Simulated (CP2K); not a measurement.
Runs of CP2K 2026.2 on TiO. It takes space group P4/mmm (No. 123, tetragonal). The conventional cell has a = 3.009 Å, b = 3.009 Å, c = 3.680 Å, α = 90.00°, β = 90.00°, γ = 90.00°. Around Ti (site symmetry 4/mmm) lie 2 O at 1.84 Å. Around O (site symmetry 4/mmm) lie 2 Ti at 1.84 Å. The cell was built by a generator and needn't be a form met in nature.

```csv
task,level,potentials or basis,smearing,NGRIDS,hirshfeld SHAPE_FUNCTION,VORONOI_RADII,CUTOFF of the grids,points a segment of the path (NPOINTS),gap on the mesh (eV),pressure (GPa),largest force (eV/Å)
atomic charges,LDA,"POTENTIAL_UZH Ti GTH-PBE-q12, O GTH-PBE-q6; TZVP-MOLOPT-PBE-GTH basis",fermi-dirac 0.05 eV,5,GAUSSIAN,VDW,850 Ry,-,none,(b),-
atomic charges,PBEsol,"POTENTIAL_UZH Ti GTH-PBE-q12, O GTH-PBE-q6; TZVP-MOLOPT-PBE-GTH basis",fermi-dirac 0.05 eV,5,GAUSSIAN,VDW,850 Ry,-,none,-2.7,-
band structure,LDA,"GTH_POTENTIALS Ti GTH-PADE-q12, O GTH-PADE-q6; TZVP-MOLOPT-PBE-GTH basis",fermi-dirac 0.1 eV,5,-,-,600 Ry,8,none,-6.6,-
atomic charges,PBE,"POTENTIAL_UZH Ti GTH-PBE-q12, O GTH-PBE-q6; TZVP-MOLOPT-PBE-GTH basis",fermi-dirac 0.05 eV,5,GAUSSIAN,VDW,850 Ry,-,none,0.7,-
atomic charges,PW91,"POTENTIAL_UZH Ti GTH-PBE-q12, O GTH-PBE-q6; TZVP-MOLOPT-PBE-GTH basis",fermi-dirac 0.05 eV,5,GAUSSIAN,VDW,850 Ry,-,none,0.3,-
atomic charges,vdW-DF2,"POTENTIAL_UZH Ti GTH-PBE-q12, O GTH-PBE-q6; TZVP-MOLOPT-PBE-GTH basis",fermi-dirac 0.05 eV,5,GAUSSIAN,VDW,850 Ry,-,none,5.6,0.02
atomic charges,TASK,"POTENTIAL_UZH Ti GTH-PBE-q12, O GTH-PBE-q6; TZVP-MOLOPT-PBE-GTH basis",fermi-dirac 0.05 eV,5,GAUSSIAN,VDW,850 Ry,-,none,(c),-
band structure,PBEsol,"POTENTIAL_UZH Ti GTH-PBE-q12, O GTH-PBE-q6; TZVP-MOLOPT-PBE-GTH basis",fermi-dirac 0.05 eV,4,-,-,600 Ry,8,none,-2.7,-
band structure,r2SCAN,"POTENTIAL_UZH Ti GTH-SCAN-q12, O GTH-SCAN-q6; TZVP-MOLOPT-SCAN-GTH basis",fermi-dirac 0.0259 eV,5,-,-,850 Ry,8,none,(a),0.01
atomic charges,optB88-vdW,"POTENTIAL_UZH Ti GTH-PBE-q12, O GTH-PBE-q6; TZVP-MOLOPT-PBE-GTH basis",fermi-dirac 0.05 eV,5,GAUSSIAN,VDW,850 Ry,-,none,-0.1,0.05
```

Alike in all rows: no spin polarisation; cell as given; k mesh 9 × 9 × 7.

Estimate the missing entries.

(a) -1.4; (b) -5.3; (c) 4.4.

Caveats: the basis of atomic orbitals isn't converged, which shifts pressures, moduli and gaps; semilocal functionals often make such compounds metallic where correlation or magnetic order opens a gap, which also shifts bond lengths; the potentials were made for another functional, which shifts forces and pressure (some runs).

A k mesh can miss the band edges.

A gap of «none» marks a metal or a gap under the smearing width.

Not every run made on this cell is shown here.

Time and hardware: 10 timed runs behind this (inputs of 2 atoms) needed 25 to 89 s of wall time each (median 33 s), on one thread of AMD EPYC 9R45 (Zen 5) or Arm Neoverse V2. Among them: LDA band structure, 36 s; PBEsol band structure, 38 s; r2SCAN band structure, 89 s. Launch command of the longest: `OMP_NUM_THREADS=1 cp2k.psmp -i tio_bands.inp -o tio_bands.out`. This isn't a like-for-like benchmark. The hosts were shared, so the times are rough.
